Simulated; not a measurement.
Ta₂O₅: Ta-181 nuclear quadrupole resonance

Cell: a Materials Project structure (computed, not necessarily an observed phase) whose atoms were relaxed with PBE, the cell held.

Space group Pmmn:1 (No. 59); a = 3.8152, b = 12.9677, c = 3.8927 Å.

| site | Wyckoff | site symmetry | x | y | z |
| --- | --- | --- | --- | --- | --- |
| Ta | 4e | m.. | 0.0000 | 0.6458 | 0.5375 |
| O5 | 4e | m.. | 0.5000 | 0.6851 | 0.5041 |
| O9 | 4e | m.. | 0.0000 | 0.3518 | 0.0145 |
| O12 | 2b | mm2 | 0.5000 | 0.0000 | 0.4910 |

One atom of each set is listed.

The numbers come from a DFT calculation (r2SCAN, plane waves and PAW (field gradients read without the response of the frozen cores, which leaves them typically 4 to 6 % off), scalar-relativistic, 500 eV cutoff, Γ-centred 5×2×5 k-points, Fermi–Dirac smearing 0.02 eV).

Ta-181: I = 7/2, Q = 3170 mb (year-2017 value). Static lattice, zero field.

(1) The simulated lines lie at 195.9, 329.3, 503.5 MHz. What are |C_Q|, η and |V_zz| at Ta?

Answers

(1) For I = 7/2 and η = 0 the lines are |C_Q|/14 times 1, 2 and 3; η shifts the lowest up most. Here |C_Q| = 2361 MHz, η = 0.22 and |V_zz| = 30.8 × 10²¹ V/m². The calculation gives V_zz negative; the lines don't show the sign. The site has 6 O at 1.86–2.20 Å.

Without spin–orbit coupling the gradients at and beside Ta can be off by some per cent, at some sites by more.

The run behind this (14 atoms in its input) took 66 s of wall time on one thread of Intel Xeon Platinum 8259CL (Skylake/Cascade Lake), with a peak memory of 0.95 GiB. Launch command: `dft run input.yaml --threads 1 --pin off --max-ram 3072MiB --backend cpu --events-out ev --progress --plain --runs-dir out`. The host was shared, so the time is rough. The program was a development build.
